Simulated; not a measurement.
The calculation used DFT PBE, scalar-relativistic, plane waves, PAW. Settings: cutoff 420 eV, Γ-centred meshes spaced at most about 0.3 Å⁻¹, and about 0.25 Å⁻¹ or finer for metals (2π included), Gaussian smearing. Collinear spin in cells that started with moments and kept them past the coarse steps, no spin elsewhere.

These are static total energies at zero pressure. All come from trial cells, and lower structures may exist.

Question: Which of these relaxed structures of MnSiIr is the lowest in energy?
A.

```xyz
3
Lattice="3.1700 0.0000 0.0000 0.0000 3.1700 0.0000 0.0000 0.0000 4.6617" Properties=species:S:1:pos:R:3 pbc="T T T"
Mn    1.5850    1.5850    0.0000
Si    0.0000    0.0000    0.0000
Ir    1.5850    1.5850    2.3308
```

B.

```xyz
3
Lattice="2.7551 0.0000 0.0000 0.0000 3.9400 0.0000 0.0000 0.0000 5.1434" Properties=species:S:1:pos:R:3 pbc="T T T"
Mn    0.0000    1.9700    0.0000
Si    1.3776    0.0000    2.5717
Ir    0.0000    1.9700    2.5717
```

C.

```xyz
6
Lattice="3.9093 0.0000 0.0000 0.0000 3.9093 0.0000 0.0000 0.0000 9.8544" Properties=species:S:1:pos:R:3 pbc="T T T"
Mn    0.0000    0.0000    0.0000
Mn    0.0000    0.0000    4.9272
Si    0.0000    0.0000    7.4243
Si    0.0000    0.0000    2.4301
Ir    0.0000    1.9547    6.1405
Ir    1.9547    0.0000    3.7139
```

Answer: B. It has space group Pmmm (No. 47); the next, A, with space group P4/mmm (No. 123), lies 0.66 eV/atom higher. Largest moments: B 3.9 μB, A 1.0 μB, C 3.9 μB. Counting Si atoms around Ir and Mn (those within 1.25 times the shortest such distance or 1.15 times the sum of covalent radii, 1.27 where that leaves under three; the shortest distance is added where it exceeds 1.18 times the sum of covalent radii), the lowest has Mn 8 from 3.5 Å, Ir 4 and the next has Mn 4, Ir 8 from 3.2 Å. Even the lowest lies +0.23 eV/atom against the elements.

Spin–orbit coupling, which can matter for Ir, is left out. Another magnetic order may lie lower. Cells relaxed within their symmetry can be saddle points. Some candidate types were left out of the draw beforehand, so a known form may be missing.

Timing: 3 of the runs behind this (PBE cell relaxation; inputs of 3 to 6 atoms) took 3.1 to 14 min of wall time each, on one thread of Intel Xeon Platinum 8259CL (Skylake/Cascade Lake). Launch command: `dft run input.yaml --threads 1 --pin off --max-ram 2560MiB --backend cpu --events-out ev --progress --plain --runs-dir out`. The hosts were shared, and the program was a development build.
